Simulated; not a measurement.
# Pt, hcp: geometry optimisation

All numbers below come from DFT, PBE, plane waves (420 eV) with PAW, scalar-relativistic.

k-point mesh 13×13×7, Fermi-Dirac smearing 0.05 eV, starting moments 1.00 ×2 μB. Cell and atoms relax.

Starting structure:

```yaml
crystal:
  lattice:
    - [2.7740467412, 0.0, 0.0]
    - [-1.3870233706, 2.4023949491, 0.0]
    - [0.0, 0.0, 4.5300183283]
  atoms:
    - { symbol: Pt, position: [0.3333333333, 0.6666666667, 0.25], spin: 1.0 }
    - { symbol: Pt, position: [0.6666666667, 0.3333333333, 0.75], spin: 1.0 }
hamiltonian:
  xc: pbe
  pseudopotentials:
    kind: paw
    paw:
      Pt: "pseudopotentials/Pt.paw"
basis:
  ecutwfc: 420
  fft_grid_basis: typed
kpoints:
  mp_grid: { grid: [13, 13, 7], shift: [0, 0, 0] }
magnetization:
  spin_polarized: true
scf:
  occupations: { method: fermi_dirac, width: 0.05 }
relax:
  max_steps: 60
  f_tol: 0.01
  cell: {}
```

Question: What cell does the relaxation end in?

Answer: P6_3/mmc with a = 2.760 Å, c = 4.777 Å (c/a = 1.731); 15.75 Å³ per atom against 15.09 at the start (4.4 %).

Question: How much energy does the relaxation gain?

Answer: 39.2 meV per atom.

Path of the relaxation (the plane waves are chosen anew near the end, which can shift the energy a little):

```csv
step,E − E(final) (meV/atom),V (Å³/atom),P (GPa),max force (eV/Å)
0,39.19,15.095,11.39,0.000
1,25.69,16.413,-9.20,0.000
2,4.45,15.863,-1.96,0.000
3,1.03,15.705,0.57,0.000
4,0.26,15.752,0.00,0.000
5,0.26,15.753,0.00,0.000
6,0.00,15.753,0.00,0.000
```

Question: Which magnetic state does it end in?

Answer: non-magnetic.

Cost: a run of the PBE relaxation behind this (2 atoms in its input) took 27 s of wall time on 2 threads of Arm Neoverse V1, with a peak memory of 0.35 GiB. The command was `dft run input.yaml --threads 2 --pin off --max-ram 6144MiB --backend cpu --events-out ev --progress --plain --runs-dir out`. The host was shared with other jobs. The program was a development build.
